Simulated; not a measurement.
Cs3Sc2: start and end of a relaxation

The cell of Cs3Sc2 is invented: random cell by space group and Wyckoff sites (P4/mmm, No. 123). The dimensions are guesses.

start.cif

```cif
data_structure
_symmetry_space_group_name_H-M 'P4/mmm'
_symmetry_Int_Tables_number 123
_cell_length_a 4.4849
_cell_length_b 4.4849
_cell_length_c 11.5876
_cell_angle_alpha 90.000
_cell_angle_beta 90.000
_cell_angle_gamma 90.000
_cell_volume 233.08
loop_
_atom_site_label
_atom_site_type_symbol
_atom_site_symmetry_multiplicity
_atom_site_Wyckoff_symbol
_atom_site_fract_x
_atom_site_fract_y
_atom_site_fract_z
_atom_site_occupancy
Cs1 Cs 1 d 0.50000 0.50000 0.50000 1
Cs2 Cs 2 g 0.00000 0.00000 0.68834 1
Sc1 Sc 1 c 0.50000 0.50000 0.00000 1
Sc2 Sc 1 a 0.00000 0.00000 0.00000 1
```

Method: DFT PBE, scalar-relativistic, plane waves, PAW. Cutoff 420 eV, Gaussian smearing, Γ-centred meshes. Cell and atoms relax first on a coarse mesh, the cell is then made exact in the group found at 0.06 to 0.08 Å, and last on a converged mesh; the steps can't lower the symmetry of their start. A test start found moments, so the last steps have collinear spin.

end.cif

```cif
data_structure
_symmetry_space_group_name_H-M 'P4/mmm'
_symmetry_Int_Tables_number 123
_cell_length_a 4.3080
_cell_length_b 4.3080
_cell_length_c 16.7376
_cell_angle_alpha 90.000
_cell_angle_beta 90.000
_cell_angle_gamma 90.000
_cell_volume 310.64
loop_
_atom_site_label
_atom_site_type_symbol
_atom_site_symmetry_multiplicity
_atom_site_Wyckoff_symbol
_atom_site_fract_x
_atom_site_fract_y
_atom_site_fract_z
_atom_site_occupancy
Cs1 Cs 1 d 0.50000 0.50000 0.50000 1
Cs2 Cs 2 g 0.00000 0.00000 0.78105 1
Sc1 Sc 1 c 0.50000 0.50000 0.00000 1
Sc2 Sc 1 a 0.00000 0.00000 0.00000 1
```

The symmetry stays P4/mmm (No. 123). The volume per atom grows by 33.3 %, from 46.6 to 62.1 Å³. The shortest distance goes from 3.17 Å (Sc–Sc) to 3.05 Å (Sc–Sc). The ratio c/a of the conventional cell changes by a factor of 1.50.

- Volume per atom: 62.13 Å³
- Density: 2.61 g/cm³
- Energy over the elements: +0.53 eV/atom
- Gap on the 8×8×2 mesh of the 5-atom cell: 0 eV (a metal)
- Net moment per atom: 0.00 μB
- Moment by site: all under 0.1 μB

The zero of energy is the elements' standard structures at the same level; no fitted shifts are applied. It can't be a ground state, since the elements alone are lower.

The last run used collinear spin and Gaussian smearing of 0.10 eV. Symmetry constrained the relaxation, so the result can be a saddle point. Site moments count only spheres around the atoms; the net moment includes the space between them.

Wall times with 5 atoms in the input, where recorded: PBE single point, 8.6 s; PBE cell relaxation (2 runs), 39 s to 2.2 min each. They ran on one thread of AMD EPYC 9R45 (Zen 5). Launch command: `dft run input.yaml --threads 1 --pin off --max-ram 2560MiB --backend cpu --events-out ev --progress --plain --runs-dir out`. Each time covers all that its run computed. The hosts were shared, so the times are rough. The program was a development build.
